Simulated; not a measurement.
What relativity does to Ta2C

```
CELL_PARAMETERS angstrom
3.12230 0.00000 0.00000
-1.56115 2.70399 0.00000
0.00000 0.00000 4.96075
ATOMIC_POSITIONS crystal
Ta 0.33333 0.66667 0.25271
Ta 0.66667 0.33333 0.74729
C 0.00000 0.00000 0.00000
```

The cell comes from a relaxation on PAW files under the same functional, begun from a database entry that needn't be the ground state.

All-electron LAPW under PBE, with a Γ-centred 13×13×7 k mesh, Fermi–Dirac smearing of 0.05 eV, no spin polarisation. The basis error target is 0.5 meV/atom. The same cell is solved at each level of relativity (Schrödinger's equation, the scalar-relativistic one), and each level may then relax the cell.

The elements are taken as C graphite, Ta bcc, each relaxed on PAW files under the same functional and computed by the same method as the compound; zero-point and thermal terms are left out. PBE lacks dispersion, which leaves layered or molecular solids underbound, be they references or the compound itself. Formation energies keep the scalar-relativistic cells of compound and elements, so at the other levels neither side is at rest.

Spin–orbit coupling wasn't run.

| level | P at the cell (GPa) | gap (eV) | ΔE(formation) at the fixed cells (eV/atom) | relaxed V (Å³/atom) |
| --- | --- | --- | --- | --- |
| scalar-relativistic | 0.05 | 0.00 | ? | 13.96 |
| non-relativistic | 14.69 | 0.00 | -0.451 | 14.83 |

Task: Give the missing entry: row "scalar-relativistic", column "ΔE(formation) at the fixed cells (eV/atom)".

Result: -0.613.

Task: Does scalar relativity shrink or swell this crystal?

Result: It shrinks it by 5.9 % in volume against the non-relativistic cell.

Task: How do the Löwdin populations move when relativity is switched off?

Result: Ta 6s 0.71 → 0.65, Ta 5d 3.89 → 4.02, C 2s 1.30 → 1.33, C 2p 3.45 → 3.34 electrons an atom. The projections hold only the shells that the free atoms fill, so charge of other character is partly counted to these shells and partly left out.

Time and hardware: 4 timed runs behind this (inputs of 3 atoms) took 2.5 to 12 min of wall time each, on one thread of Arm Neoverse V1. Launch command: `dft run input.yaml --threads 1 --pin off --max-ram 3072MiB --backend cpu --events-out ev --progress --plain --runs-dir out`. The hosts were shared, so the times are rough. The program was a development build.
